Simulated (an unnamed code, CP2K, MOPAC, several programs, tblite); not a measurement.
In2PN (ordering on zincblende) from semi-empirical methods to plane-wave DFT

In2PN, ordered on the zincblende lattice (I-42d) with 8 atoms a cell, relaxed with r2SCAN in the unnamed code, was computed with several methods. It is tetragonal, I-42d (No. 122); conventional cell a = 5.474 Å, c = 10.710 Å, 20.06 Å³ an atom. N has 4 In at 2.19 Å; In has 2 N at 2.19 Å and 2 P at 2.54 Å; P has 4 In at 2.54 Å. The cell comes from a prototype generator: it can be a known phase or a hypothetical one. Spin polarisation is off.

```cif
data_structure
_symmetry_space_group_name_H-M 'P 1'
_symmetry_Int_Tables_number 1
_cell_length_a 6.6075
_cell_length_b 6.6075
_cell_length_c 6.6075
_cell_angle_alpha 131.061
_cell_angle_beta 131.061
_cell_angle_gamma 71.716
_cell_volume 160.45
loop_
_atom_site_label
_atom_site_type_symbol
_atom_site_fract_x
_atom_site_fract_y
_atom_site_fract_z
_atom_site_occupancy
N1 N 0.00000 0.00000 0.00000 1
In1 In 0.62500 0.67951 0.55451 1
N2 N 0.25000 0.75000 0.50000 1
In2 In 0.92951 0.37500 0.05451 1
P1 P 0.50000 0.50000 0.00000 1
In3 In 0.12500 0.07049 0.44549 1
P2 P 0.75000 0.25000 0.50000 1
In4 In 0.32049 0.87500 0.94549 1
```

Gaps and times are for a single point on this cell; volume and bulk modulus come from each method's own relaxation or energy curve at fixed shape, which is too stiff where a cell has free coordinates or axes. Times are rough, from shared hosts (Arm Neoverse V1), and each method has its own mesh and cell size. A double dagger marks a value from a curve with shape and coordinates held. PM6 (MOPAC), PM7 (MOPAC), GFN2-xTB (tblite) treat a cluster of cells at its zone centre, which samples few k points: where these miss a band edge, the gap comes out too large for that reason alone. Gaps from k meshes are read at a limited set of points (mesh, symmetry points, PBE's band edges), so each method's own least gap may be somewhat smaller. xTB and the PM methods were fitted mostly to molecules, and can miss a solid's gap by electronvolts. Minimal bases can be far off for gaps. d marks a direct gap, i an indirect one (no mark: not told apart), a dash a value that wasn't computed or didn't pass its checks.

```
                          method              kind  gap (eV)  own volume (Å³/atom)  bulk modulus (GPa)  atoms computed  processor time
                     PM7 (MOPAC)    semi-empirical      6.25                     –                   –              64               –
                     PM6 (MOPAC)    semi-empirical      8.31                     –                   –              64               –
               GFN2-xTB (tblite)     tight binding      0.26                     –                   –              64               –
light PBE (260 eV, its own mesh)  light plane-wave      0.02                     –                   –               8           8.5 s
                             PBE         semilocal      0.02                 20.64                 84‡               8            27 s
                  PBE/SZV (CP2K)       small basis    0.02 d                21.64‡                 79‡               8               –
                          r2SCAN         semilocal    0.19 d                 20.06                 97‡               8            64 s
                 PBE/DZVP (CP2K)       small basis      0.02                20.88‡                 83‡               8               –
```

Against r2SCAN (0.19 eV) the nearest gap at the points sampled is that of GFN2-xTB (tblite) (+0.07 eV) and the farthest that of PM6 (MOPAC) (+8.12 eV). r2SCAN is only a yardstick of convenience: semilocal gaps usually lie below measured ones, which GLLB-SC and hybrids aim to mend.

Volumes against r2SCAN's: PBE +2.9 %.

Runs without a result: GFN1-xTB (tblite) (single point).

With PBE the bands overlap or touch, or nearly. Semilocal functionals can close a real gap, so this doesn't show a metal; small gaps of other methods may in turn close between the points read or with spin-orbit coupling, and the solid may be a semimetal.

Spin-orbit coupling is left out.
